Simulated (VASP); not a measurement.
**B9N11: single point with PBE+D3(BJ)**

The system is B9N11, a slab with vacuum.

```
B N
1.0
     7.53000    0.00000    0.00000
    -3.76500    6.52117    0.00000
     0.00000    0.00000   12.00000
B N
9 11
Direct
  0.99981 0.99878 0.07325
  0.99979 0.33214 0.07382
  0.99982 0.66544 0.07357
  0.33315 0.99876 0.07371
  0.33314 0.33212 0.07357
  0.33313 0.66547 0.07360
  0.66645 0.99879 0.07350
  0.66651 0.33212 0.07367
  0.66647 0.66544 0.07283
  0.22202 0.10989 0.07357
  0.22204 0.44323 0.07382
  0.22203 0.77656 0.07371
  0.55537 0.10990 0.07374
  0.55537 0.44325 0.07335
  0.55538 0.77654 0.07308
  0.88870 0.10988 0.07357
  0.88870 0.44324 0.07372
  0.88867 0.77656 0.07301
  0.72075 0.83844 0.35576
  0.80443 0.75348 0.34949
```

The cell was built by a generator and needn't be a form met in nature.

```json
{"Program": "VASP 6.6.1", "Task": "single point", "Functional": "PBE", "Dispersion": "D3(BJ)", "Potentials or basis": "VASP PAW PBE potentials, release 64 (B, N)", "Cutoff": "520 eV", "k mesh": "1 × 1 × 1", "Occupations": "fermi-dirac, width 0.02 eV", "Spin": "no spin polarisation", "Dipole correction": "no", "Further INCAR settings": "LREAL = Auto; ALGO = Fast; EDIFF = 1e-06; NBANDS = 57"}
```

```yaml
Largest_force: 1.743 eV/Å
Band_gap_on_the_k_mesh: 3.77 eV, direct
Dispersion_energy_per_atom: -0.076 eV
```

Forces in eV/Å, atoms in the order of the input:
```
B    0.001  0.002 -0.003
B    0.001  0.007  0.002
B    0.001 -0.005  0.002
B    0.004  0.001  0.000
B    0.001  0.002  0.005
B   -0.002 -0.006  0.000
B   -0.006  0.003 -0.002
B    0.001 -0.003  0.000
B   -0.001 -0.005 -0.003
N   -0.001 -0.002  0.004
N   -0.002  0.002 -0.004
N    0.000  0.001  0.003
N    0.002 -0.002  0.000
N    0.000  0.002  0.003
N    0.006  0.002  0.005
N    0.001 -0.009  0.008
N   -0.001  0.002  0.001
N   -0.004  0.004 -0.021
N   -1.502  0.878  0.112
N    1.501 -0.876 -0.112
```

Levels at points of the mesh, in eV from the valence-band top:
```
           k point  band 38  band 39  band 40  band 41  band 42  band 43  band 44  band 45
(0.00, 0.00, 0.00)    -1.35    -1.35     0.00     0.00     3.77     3.80     4.62     4.63
```

Run time: 2.3 min on 1 thread of AMD EPYC 7571, with other jobs on the host, peak memory 0.55 GiB.

Caveat: the standard files for N, O and F lose accuracy on very short bonds.
